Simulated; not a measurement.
## YAl₃N₄ (ordering on wurtzite) by several functionals

All numbers come from a plane-wave code. Values at 0 K without nuclear motion; no magnetic order is allowed, and the phase may be a hypothetical one.

Structure: an ordered 8-atom cell of YAl₃N₄ on the wurtzite lattice (Pm), at its r2SCAN minimum. Space group Pm (No. 6), monoclinic; conventional cell a = 5.161 Å, b = 3.260 Å, c = 5.772 Å, β = 90.9°, 12.14 Å³ an atom. Al has 4 N at 1.89–2.00 Å; Al has 4 N at 1.85–1.99 Å; Al has 4 N at 1.82–1.94 Å; Y has 4 N at 2.13–2.31 Å; N has 3 Al at 1.89–1.91 Å and 1 Y at 2.22 Å; N has 2 Al at 1.82–1.85 Å and 2 Y at 2.13 Å; N has 4 Al at 1.94–1.99 Å; N has 3 Al at 1.97–2.00 Å and 1 Y at 2.31 Å.

```
CELL_PARAMETERS angstrom
5.16041 0.00000 0.04350
0.00000 3.26026 0.00000
0.04625 0.00000 5.77177
ATOMIC_POSITIONS crystal
Al 0.00130 0.00000 0.67746
Al 0.99670 0.50000 0.15327
Al 0.51045 0.50000 0.83568
Y 0.51409 0.00000 0.33764
N 0.63627 0.00000 0.70420
N 0.64033 0.50000 0.12777
N 0.13392 0.50000 0.82936
N 0.06694 0.00000 0.33462
```

On this one geometry the levels give:
```tsv
level	k mesh	gap (eV)	kind	edges	least direct gap (eV)	rough cost
PBE	6×8×4	2.29	indirect	E → Γ	3.05	40 core-seconds
PBE+SOC	6×8×4	2.29	indirect	E → Γ	3.05	3 core-minutes
r2SCAN	6×8×4	2.77	indirect	E → Γ	3.58	60 core-seconds
HSE06	4×4×4	3.49	indirect	E → Γ	4.26	6 core-minutes
PBE0	4×4×4	4.21	indirect	E → Γ	4.97	7 core-minutes
```
PBE: smearing of 0.02 eV; the others have fixed occupations.
Wave cutoffs: 420 eV, 500 eV (r2SCAN).
Costs come from shared machines and give only the order; PBE's includes the band path. The runs had 4 threads of Arm Neoverse V1 (shared host).

The HSE06 gap is indirect, 3.49 eV (E to Γ), below the direct gap of 4.26 eV at Γ. Spin-orbit coupling changes the PBE gap by 0.00 eV, to 2.29 eV.

r2SCAN covers 40 % of the step from PBE to HSE06, while HSE06 needs about 6 times r2SCAN's cost (on a coarser mesh). For gaps to 0.1 eV, spin-orbit coupling (up to 0.01 eV here) can be left out. Among these functionals the gap stays indirect.

r2SCAN (ground state on 4×6×4): The electronic dielectric tensor ε∞ is a tensor with principal values 4.77, 5.09, 5.12. Born charges, averaged over directions: Al +2.60 to +2.65, Y +3.20, N -2.90 to -2.67 e.

Only the levels marked +SOC include spin-orbit coupling.

The meshes of the hybrids are coarse, so their gaps aren't converged to the digits shown.
